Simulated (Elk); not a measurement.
**A metal with nuclear charge 28.77 (Ni–Cu)**

Fractional nuclear charges stand for the mean of neighbouring elements (the virtual-crystal approximation); no such atom exists.

Elk 11.2.3 (with local patches), all-electron APW+lo, LDA, scalar-relativistic bands, R·Kmax = 7.5, lmax = 8, energies extrapolated to zero smearing, Fermi–Dirac smearing of 0.054 eV, spheres of 2.13 bohr, meshes bcc 20×20×20, fcc 19×19×19, hcp 18×18×10; all structures at 10.30 Å³/atom, hcp at c/a = 1.62. For eight real non-magnetic metals such differences agreed with a second LAPW code within 2 meV/atom on the same meshes, but the meshes themselves leave up to 10 meV/atom. N(EF) comes from the interpolated density of states. The volume was set, not relaxed. Ferromagnetic starts of bcc and fcc and hcp fell back to the non-magnetic state.

Which structure is lowest at this volume?

fcc, 17 meV/atom below hcp:

| structure | E − E(bcc, no spin) (meV/atom) | N(EF), interpolated DOS (states/eV/atom) |
| --- | --- | --- |
| bcc | 0.0 | 0.33 |
| fcc | -52.0 | 0.33 |
| hcp | -35.3 | 0.34 |

Timing: 3 timed runs behind this took 35 s to 1.7 min of wall time each, on one thread of Arm Neoverse N1. Launch command: `OMP_NUM_THREADS=1 elk`. The hosts were shared with other jobs.
